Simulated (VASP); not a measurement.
Lu2Se3:

```xyz
5
Lattice="4.0506 0.0000 0.0000 -2.0253 3.5079 0.0000 0.0000 0.0000 10.6052" Properties=species:S:1:pos:R:3 pbc="T T T"
Lu    2.0253    1.1693    1.8579
Lu    0.0000    2.3386    8.7473
Se    2.0253    1.1693    7.3811
Se    0.0000    2.3386    3.2241
Se    0.0000    0.0000    0.0000
```

The cell was built by a generator and needn't be a form met in nature.

Base run:

| Property | Result |
| --- | --- |
| Program | VASP 6.6.1 |
| Functional | SCAN |
| Potentials or basis | VASP PAW PBE potentials, release 64 (Lu, Se) |
| Cutoff | 520 eV |
| k mesh | 6 × 6 × 3 |
| Occupations | fermi-dirac, width 0.05 eV |
| Spin | no spin polarisation |

Its results: band gap on the k mesh 2.32 eV, indirect (least direct gap 3.01 eV); pressure -1.6 GPa; largest force 0.265 eV/Å.

Problem. After a change of settings the same cell gave: band gap on the k mesh 2.01 eV, indirect (least direct gap 2.65 eV); pressure 2.0 GPa; largest force 0.204 eV/Å. Which change was it?
A. functional from SCAN to AM05
B. functional from SCAN to BLYP
C. functional from SCAN to PBE
D. functional from SCAN to RPBE

Solution. D.

SCAN gives the wider gap, since meta-GGAs in the generalised Kohn-Sham scheme recover part of the derivative discontinuity.

Caveats: the PAW data sets were made with another functional, which shifts forces and pressure a little; spin-orbit coupling is left out, which moves the levels of the heavy elements; this functional lacks dispersion, which binds the layers, so the pressure and a relaxed spacing across them are unreliable (some runs).

Not every run made on this cell is shown here.

Time and hardware: 10 timed runs behind this (inputs of 5 atoms) took 8.9 to 33 min of wall time each (median 9.6 min), on one MPI rank of Intel Xeon Platinum 8488C (Sapphire Rapids). Of these: PBE band structure, 8.9 min; BLYP band structure, 9.5 min; AM05 band structure, 9.6 min; PBEsol band structure, 9.7 min; RPBE band structure, 9.7 min; SCAN band structure, 33 min. The times give a sense of scale, and aren't a controlled comparison. The hosts were shared with other jobs, which can slow a run.
